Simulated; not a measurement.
These are results of DFT PBE, scalar-relativistic, plane waves, PAW, not measurements. All cells share a 420 eV cutoff and Γ-centred k meshes spaced at most about 0.3 Å⁻¹ (about 0.25 or finer for metals, 2π included). Cells run with spin keep no moment; the others have no spin polarisation.

Each guess is relaxed in cell and atoms at zero pressure, on a coarse mesh first where it starts far from rest and then on a converged one. The steps can't lower the symmetry of the start, but it can rise. Energies are static (0 K, no zero-point motion).

This guess for AlRu isn't its lowest structure:

```yaml
crystal:
  lattice:
    - [0.00000, 2.27241, 2.27241]
    - [2.27241, 0.00000, 2.27241]
    - [2.27241, 2.27241, 0.00000]
  atoms:
    - { symbol: Al, position: [0.50000, 0.50000, 0.50000] }
    - { symbol: Ru, position: [0.00000, 0.00000, 0.00000] }
```

Problem. Where does the relaxation end?

Solution. Fm-3m at 11.7 Å³/atom → Fm-3m (rock salt type) at 15.5 Å³/atom. Conventional cell: a = 4.982 Å. Around Al lie 6 Ru at 2.49 Å; Ru is surrounded by 6 Al at 2.49 Å.

```yaml
crystal:
  lattice:
    - [0.00000, 2.49091, 2.49091]
    - [2.49091, 0.00000, 2.49091]
    - [2.49091, 2.49091, 0.00000]
  atoms:
    - { symbol: Al, position: [0.50000, 0.50000, 0.50000] }
    - { symbol: Ru, position: [0.00000, 0.00000, 0.00000] }
```

Problem. Compare it with the lowest AlRu structure at this level.

Solution. It lies 0.79 eV/atom above the lowest of the 6 forms computed, a structure that the Crystallography Open Database (COD) lists, of the caesium chloride type. Space group Pm-3m (No. 221), cubic, a = 3.003 Å. Al is surrounded by 8 Ru at 2.60 Å and 6 Al at 3.00 Å; around Ru lie 8 Al at 2.60 Å and 6 Ru at 3.00 Å. That form has 13.5 Å³/atom and no gap on its mesh, nor has the guess's end. Counting all near atoms (those within 1.25 times the shortest distance at each site; a plus sign parts nearer from farther groups), the guess's end has Al 6, Ru 6 and the lowest form has Al 8+6, Ru 8+6.

Some candidate types were left out of the draw beforehand, so a known form may be missing.
